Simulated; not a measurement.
**SrTe2Pb: a single-point run**

Aim: a sound single-point run of SrTe2Pb. The structure is shown as the input types it. The cell is built on a prototype (ordering on rocksalt) and needn't be the phase found in nature.

Method: density functional or hybrid calculation with the settings of its input, plane waves (as first typed).

## (1) The starting structure

It takes space group R-3m (No. 166, trigonal). Conventional cell: a = 4.688 Å, b = 4.688 Å, c = 23.037 Å, α = 90.00°, β = 90.00°, γ = 120.00°. Pb (site symmetry -3m) is surrounded by 6 Te at 3.30 Å. Sr (site symmetry -3m) has 6 Te at 3.34 Å as nearest neighbours. Te (site symmetry 3m) has 3 Pb at 3.30 Å and 3 Sr at 3.34 Å as nearest neighbours.

As a file:

```cif
data_structure
_symmetry_space_group_name_H-M 'R-3m:H'
_symmetry_Int_Tables_number 166
_cell_length_a 4.6879
_cell_length_b 4.6879
_cell_length_c 23.0367
_cell_angle_alpha 90.000
_cell_angle_beta 90.000
_cell_angle_gamma 120.000
_cell_volume 438.43
loop_
_atom_site_label
_atom_site_type_symbol
_atom_site_symmetry_multiplicity
_atom_site_Wyckoff_symbol
_atom_site_fract_x
_atom_site_fract_y
_atom_site_fract_z
_atom_site_occupancy
Pb1 Pb 3 a 0.00000 0.00000 0.00000 1
Sr1 Sr 3 b 0.33333 0.66667 0.16667 1
Te1 Te 6 c 0.00000 0.00000 0.25165 1
```

## (2) Input and run

input.yaml

```yaml
crystal:
  lattice:
    - [2.3439349773, 1.3532714901, 7.6789163285]
    - [-2.3439349773, 1.3532714901, 7.6789163285]
    - [0.0, -2.7065429802, 7.6789163285]
  atoms:
    - { symbol: Pb, position: [1.0, 0.0, 0.0] }
    - { symbol: Sr, position: [0.5, 0.5, 0.5] }
    - { symbol: Te, position: [0.2516455812, 0.2516455812, 0.2516455812] }
    - { symbol: Te, position: [0.7483544188, 0.7483544188, 0.7483544188] }
kpoints:
  mp_grid: { grid: [4, 4, 4] }
hamiltonian:
  xc: r2scan
scf:
  occupations: { method: fixed }
  n_extra_bands: 5
  max_iter: 88
output:
  forces: true
  stress: true
  eigenvalues: true
basis:
  ecutrho_ratio: 1
```

Command:

```sh
$ dft run input.yaml --threads 4 --pin off --max-ram 3686MiB --backend cpu --events-out ev --progress --plain --runs-dir out
```

**Question.** How will this run end, and is anything wrong with its input?

The run converged and reported no error, with warnings (cutoff below recommended). Its log warns: «basis.ecutrho_ratio = 1 (ecutrho = 500 eV) is below the records' recommended 2000 eV»

The suspect setting: basis.ecutrho_ratio is 1. The grid or cutoff for the density and potential is too coarse for the wavefunction basis: a density holds Fourier components up to twice the waves' wavevector.

Run again and compare: delete basis.ecutrho_ratio (the default then holds).

Of two timed runs behind this (inputs of 4 atoms), the shorter took 4 s of wall time and the longer 4.1 s, on 4 threads of Arm Neoverse V1. Among them: r2SCAN single point, 4.1 s. The hosts were shared, so the times are rough. The program was a development build.
